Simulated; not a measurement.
Method: DFT PBE, scalar-relativistic, plane waves, PAW. All cells share a 420 eV cutoff and Γ-centred k meshes spaced at most about 0.3 Å⁻¹ (about 0.25 or finer for metals, 2π included). Spin is collinear in cells that carry moments; the others ran without spin or lost their moments.

Temperature and zero-point effects are left out.

Question: Order these relaxed structures of Yb2SF4 by energy, lowest first, with the energy over the lowest of them.
1. (parallel moments up to 0.7 μB) Space group P-3m1 (No. 164), trigonal, a = 3.972 Å, c = 9.823 Å. Yb has 1 F at 1.95 Å, 3 F at 2.30 Å and 3 S at 2.95 Å; around S lie 6 Yb at 2.95 Å and 6 F at 3.07 Å; F on its first site has 3 Yb at 2.30 Å, 3 F at 2.89 Å and 3 S at 3.07 Å; around F on its second site lies 1 Yb at 1.95 Å.
2. (parallel moments up to 0.4 μB) Space group P4mm (No. 99), tetragonal, a = 5.269 Å, c = 4.399 Å. Around Yb lie 2 F at 2.17–2.22 Å, 2 F at 2.63 Å and 2 S at 2.76 Å; S has 2 F at 2.17–2.23 Å and 4 Yb at 2.76 Å; around F on a site of symmetry 4mm lie 2 S at 2.17–2.23 Å; F on a site of symmetry 2mm has 2 Yb at 2.17–2.22 Å; 1 more site not described.
3. (no moments) Space group P-4m2 (No. 115), tetragonal, a = 3.510 Å, c = 8.339 Å. Around Yb lie 8 F at 2.37–2.50 Å and 2 S at 3.12 Å; S is surrounded by 4 F at 2.87 Å, 4 Yb at 3.12 Å and 4 S at 3.51 Å; F on a site of symmetry 2mm has 4 Yb at 2.50 Å, 4 F at 2.59 Å and 2 S at 2.87 Å; around F on a site of symmetry -4m2 lie 4 Yb at 2.37 Å and 8 F at 2.48–2.59 Å; 1 more site not described.

Answer: 3 (0 meV/atom), 1 (82 meV/atom), 2 (159 meV/atom). Counting F or S atoms around Yb (for each partner element, those within 1.25 times its shortest distance or 1.15 times the sum of covalent radii, where it is the nearest in units of that sum or under 1.3; a plus sign parts groups by distance over the sum of covalent radii): cell 3 has Yb 10; cell 1 has Yb 1+6; cell 2 has Yb 4+2. All come from invented guesses. The lowest form computed is the arrangement of cell 3 with parallel moments up to 0.5 μB (P-4m2), 13 meV/atom below it.

No dispersion correction is applied, so the spacing and binding between layers, chains or molecules are poorly described (P-3m1), and this can change margins and order among such cells. In such compounds of Yb a zero gap at this level may well be an artefact, since no Hubbard U is applied. The magnetic state reached may not be the lowest. Cells relaxed within their symmetry can be saddle points. Some types were kept out of the candidates beforehand, so the set may lack a known form.
